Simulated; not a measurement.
# ThAs2 in the fluorite structure

Method: LDA, scalar-relativistic; no spin polarisation; PAW, 420 eV, Γ-centred 8×8×8 mesh, 0.05 eV Gaussian smearing. The datasets are the program's generated set soft_2.

```
CELL_PARAMETERS angstrom
0.00000 3.40001 3.40001
3.40001 0.00000 3.40001
3.40001 3.40001 0.00000
ATOMIC_POSITIONS crystal
Th 0.00000 0.00000 0.00000
As 0.25000 0.25000 0.25000
As 0.75000 0.75000 0.75000
```

The start was a prototype's sites filled with these elements. The Crystallography Open Database lists the compound in space group P4/nmm, so this is a trial structure.

The cell has space group Fm-3m (read at 0.01 Å). In it the stress is 0.00, 0.00, 0.00, 0.00, 0.00, 0.00 GPa and the largest force component 0.000 eV/Å. Each change below starts from this cell, without further relaxation. Stress is in GPa, positive in compression, in the order xx, yy, zz, yz, xz, xy; energies are counted from the cell above and are free energies with the smearing's entropy, which match forces and stress in a metal.

One atom was moved along a Cartesian axis, and these forces appeared. Which atom, and about how far?
```
atom  Fx (eV/Å)      Fy     Fz
 Th1      0.000   0.278  0.000
 As2      0.000  -0.431  0.000
 As3      0.000   0.153  0.000
```

Atom 2 (As) is moved by 0.12 Å along y; the energy changes by 25.1 meV per cell.

A single strain component, atoms carried along, gave the stress 0.02, 0.01, 0.01, 0.39, 0.00, 0.00. Which component, and about how large?

An engineering strain of -1 % in yz; the energy changes by 1.0 meV per cell.

For elements this heavy, spin–orbit coupling would shift levels and gaps; it isn't included here.

Time and hardware: 3 timed runs behind this (LDA single point; inputs of 3 atoms) took 6.3 to 14 s of wall time each, on 4 threads of Arm Neoverse N1. Launch command: `dft run input.yaml --threads 4 --pin off --max-ram 4096MiB --backend cpu --events-out ev --progress --plain --runs-dir out`. The hosts were shared, so the times are rough. The program was a development build.
